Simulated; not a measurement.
**Structure search: one Zn7O candidate**

Level of theory: DFT PBE, scalar-relativistic, plane waves, PAW. Cutoff 420 eV, Gaussian smearing, Γ-centred meshes. Cell and atoms relax first on a coarse mesh, the cell is then made exact in the group found at 0.06 to 0.08 Å, and last on a converged mesh; the steps can't lower the symmetry of their start. No spin polarisation.

A trial structure of Zn7O was built thus: random cell by space group and Wyckoff sites (P-62m, No. 189). Lengths were set from tabulated atomic sizes, so they are only a guess.

Space group P-62m (No. 189). a = 4.203 Å, b = 4.203 Å, c = 7.018 Å, α = 90.00°, β = 90.00°, γ = 120.00°
| atom | site | symmetry | x | y | z |
| --- | --- | --- | --- | --- | --- |
| Zn | 6i | ..m | 0.7209 | 0.0000 | 0.1422 |
| Zn | 1b | -62m | 0.0000 | 0.0000 | 0.5000 |
| O | 1a | -62m | 0.0000 | 0.0000 | 0.0000 |

Formation energies are uncorrected and refer to the elements' standard structures at the same level (O₂ as a molecule).

Task: Describe the relaxed structure.

Result: The symmetry stays P-62m (No. 189). The volume per atom grows by 25.3 %, from 13.4 to 16.8 Å³. The shortest distance goes from 1.54 Å (Zn–O) to 2.21 Å (Zn–O). Conventional cell: a = 4.554 Å, c = 7.491 Å. Zn on a site of symmetry m has 1 O at 2.21 Å and 7 Zn at 2.60–2.69 Å; Zn on a site of symmetry -62m has 6 Zn at 2.67 Å; around O lie 6 Zn at 2.21 Å.

```yaml
crystal:
  lattice:
    - [4.55399, 0.00000, 0.00000]
    - [-2.27699, 3.94387, 0.00000]
    - [0.00000, 0.00000, 7.49125]
  atoms:
    - { symbol: Zn, position: [0.65841, 0.00000, 0.20961] }
    - { symbol: Zn, position: [0.00000, 0.65841, 0.20961] }
    - { symbol: Zn, position: [0.34159, 0.34159, 0.20961] }
    - { symbol: Zn, position: [0.65841, 0.00000, 0.79039] }
    - { symbol: Zn, position: [0.00000, 0.65841, 0.79039] }
    - { symbol: Zn, position: [0.34159, 0.34159, 0.79039] }
    - { symbol: Zn, position: [0.00000, 0.00000, 0.50000] }
    - { symbol: O, position: [0.00000, 0.00000, 0.00000] }
```

Task: How does it come out in energy, and is it a metal?

Result:

* Energy over the elements: −0.10 eV/atom
* Gap on the 12×12×4 mesh of the 8-atom cell: 0 eV (a metal)

The last run used Gaussian smearing of 0.10 eV. A structure relaxed within its symmetry needn't be a true minimum. Another cell of the same search, in P3m1, lies 146 meV/atom lower, so this cell isn't the stable form at this level.

Wall-clock times with 8 atoms in the input, where recorded: PBE single point (2 runs), 52 to 60 s each; PBE cell relaxation (3 runs), 1.7 to 8.2 min each. They ran on one thread of AMD EPYC (Zen 3). Launch command: `dft run input.yaml --threads 1 --pin off --max-ram 2560MiB --backend cpu --events-out ev --progress --plain --runs-dir out`. The times give a sense of scale, and aren't a controlled comparison. The hosts were shared, and the program was a development build.
